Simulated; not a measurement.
Theory: DFT PBE, scalar-relativistic, plane waves, PAW, and for the lanthanide a 4f-in-core norm-conserving potential. Settings: cutoff 690 eV, Γ-centred meshes spaced at most about 0.3 Å⁻¹, and about 0.25 Å⁻¹ or finer for metals (2π included), Gaussian smearing. No spin polarisation in the final relaxations.

Temperature and zero-point effects are left out. All come from trial cells, and lower structures may exist.

Question: Which of these relaxed structures of TmCl is the lowest in energy?
A.

Space group Fm-3m (No. 225). a = 5.494 Å, b = 5.494 Å, c = 5.494 Å, α = 90.00°, β = 90.00°, γ = 90.00°
```tsv
atom	site	symmetry	x	y	z
Tm	4a	m-3m	0.0000	0.0000	0.0000
Cl	4b	m-3m	0.5000	0.0000	0.0000
```

B.

Space group Pm-3m (No. 221). a = 3.448 Å, b = 3.448 Å, c = 3.448 Å, α = 90.00°, β = 90.00°, γ = 90.00°
```json
{"atom": "Tm", "site": "1a", "symmetry": "m-3m", "x": "0.0000", "y": "0.0000", "z": "0.0000"}
{"atom": "Cl", "site": "1b", "symmetry": "m-3m", "x": "0.5000", "y": "0.5000", "z": "0.5000"}
```

C.

Space group P6/mmm (No. 191). a = 3.668 Å, b = 3.668 Å, c = 5.148 Å, α = 90.00°, β = 90.00°, γ = 120.00°
| atom | site | symmetry | x | y | z |
| --- | --- | --- | --- | --- | --- |
| Tm | 1b | 6/mmm | 0.0000 | 0.0000 | 0.5000 |
| Cl | 1a | 6/mmm | 0.0000 | 0.0000 | 0.0000 |

D.

Space group P6_3/mmc (No. 194). a = 3.388 Å, b = 3.388 Å, c = 8.772 Å, α = 90.00°, β = 90.00°, γ = 120.00°
| atom | site | symmetry | x | y | z |
| --- | --- | --- | --- | --- | --- |
| Tm | 2a | -3m. | 0.0000 | 0.0000 | 0.0000 |
| Cl | 2c | -6m2 | 0.3333 | 0.6667 | 0.2500 |

Answer: D. It has space group P6_3/mmc (No. 194); the next, C, with space group P6/mmm (No. 191), lies 74 meV/atom higher. Counting Cl atoms around Tm (those within 1.25 times the shortest such distance or 1.15 times the sum of covalent radii, 1.27 where that leaves under three), the lowest has Tm 6 and the next has Tm 2.

Cells relaxed within their symmetry can be saddle points. Some types were kept out of the candidates beforehand, so the set may lack a known form.

The lanthanide is trivalent by construction, without f bands, f moments or other valences.

Cost: 4 of the runs behind this (PBE cell relaxation; inputs of 2 to 4 atoms) needed 74 s to 3.5 min of wall time each, on one thread of Intel Xeon at 2.5 GHz (Skylake/Cascade Lake). Launch command: `dft run input.yaml --threads 1 --pin off --max-ram 2560MiB --backend cpu --events-out ev --progress --plain --runs-dir out`. The hosts were shared with other jobs. The program was a development build.
